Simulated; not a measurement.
## CdO: strain and displacement

```
Cd O
1.0
     2.93253    0.00000    0.00000
     0.00000    2.93253    0.00000
     0.00000    0.00000    2.93253
Cd O
1 1
Cartesian
  0.0000 0.0000 0.0000
  1.4663 1.4663 1.4663
```

Atom numbers follow the list: Cd1, O2.

The cell was built from the CsCl type and relaxed in the same program, and has space group Pm-3m; it needn't be a known or the stable phase.

All numbers below come from DFT, PBE, PAW with the program's default frozen-core files, scalar-relativistic.

Numerical set-up: a Γ-centred 13×13×13 k mesh, Fermi–Dirac smearing of 0.03 eV, cutoff 420 eV, no spin polarisation.

The unchanged cell is at -0.01 GPa.

In a metal, stresses and small energies carry noise from the k mesh.

x, y and z are the Cartesian axes of the cell as listed; fractional coordinates follow a strain, and an engineering shear is twice the off-diagonal strain component.

Task: With this change (z strained by +1 % at fixed volume), what becomes of the energy and stress?

Result: Energy change +1.4 meV/atom; stress change (xx, yy, zz, yz, xz, xy) 1.24, 1.24, -2.44, 0.00, 0.00, 0.00 GPa, compression positive.

With equal xy, yz and zx engineering shear strains of -3 %: energy change -2.7 meV/atom; stress change (xx, yy, zz, yz, xz, xy) 0.26, 0.26, 0.26, -0.73, -0.73, -0.73 GPa, compression positive.

With atom 2 (O) moved by (0.0500, 0.0000, 0.0000) Å: energy change +0.2 meV/atom; stress change (xx, yy, zz, yz, xz, xy) 0.12, 0.10, 0.10, 0.00, 0.00, 0.00 GPa, compression positive; change of the force on O2 (-0.020, 0.000, 0.000) eV/Å.

Time and hardware: 4 timed runs behind this (inputs of 2 atoms) took 5 to 10 s of wall time each, on one thread of Arm Neoverse V1 or Arm Neoverse V2. Launch command: `dft run input.yaml --threads 1 --pin off --max-ram 2048MiB --backend cpu --events-out ev --progress --plain --runs-dir out`. The hosts were shared, and the program was a development build.
